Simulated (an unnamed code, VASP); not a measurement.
Two plane-wave programs on Zr2B

```
Zr B
1.0
     1.71445    0.98984    5.41404
    -1.71445    0.98984    5.41404
     0.00000   -1.97967    5.41404
Zr B
2 1
Direct
  0.75385 0.75385 0.75385
  0.57941 0.57941 0.57941
  0.00004 0.00004 0.00004
```

Alike in both runs: functional PBE; k mesh 9 × 9 × 9; occupations gaussian, width 0.1 eV; no spin polarisation.

The unnamed code relaxed the structure, and its values are those at the end. VASP's run is a single point on that final structure, the one shown.

|  | VASP | unnamed code |
| --- | --- | --- |
| version | VASP 6.6.1 | unnamed code |
| potentials or method | VASP PAW PBE potentials, release 64 (Zr_sv, B) | scalar-relativistic, plane waves, PAW |
| plane-wave cutoff (eV) | 520 | 420 |
| valence electrons in the cell | 27 | 27 |

```csv
,VASP,unnamed code,unnamed code less VASP
gap on the k mesh at the Fermi level (eV),none,none,-
pressure (GPa),0.1,0.0,-0.06
rms of the force components (eV/Å),0.008,0.007,-0.0005
```

A gap of «none» marks a metal or a gap that the smearing closes.

How long it took:

|  | unnamed code | VASP |
| --- | --- | --- |
| wall time | 175 s | not given |
| run on | 1 thread | 1 core |
| processor | not recorded | Intel Xeon Platinum 8488C (Sapphire Rapids) |
| launch command | `dft run input.yaml --threads 1 --pin off --max-ram 2560MiB --backend cpu --events-out ev --progress --plain --runs-dir out` | `mpirun -np 1 vasp_std > vasp.out` |

Each time is that of a single run on a host shared with other jobs, which can slow it. The unnamed code's time covers its whole relaxation, of 11 steps. The unnamed code was a development build.
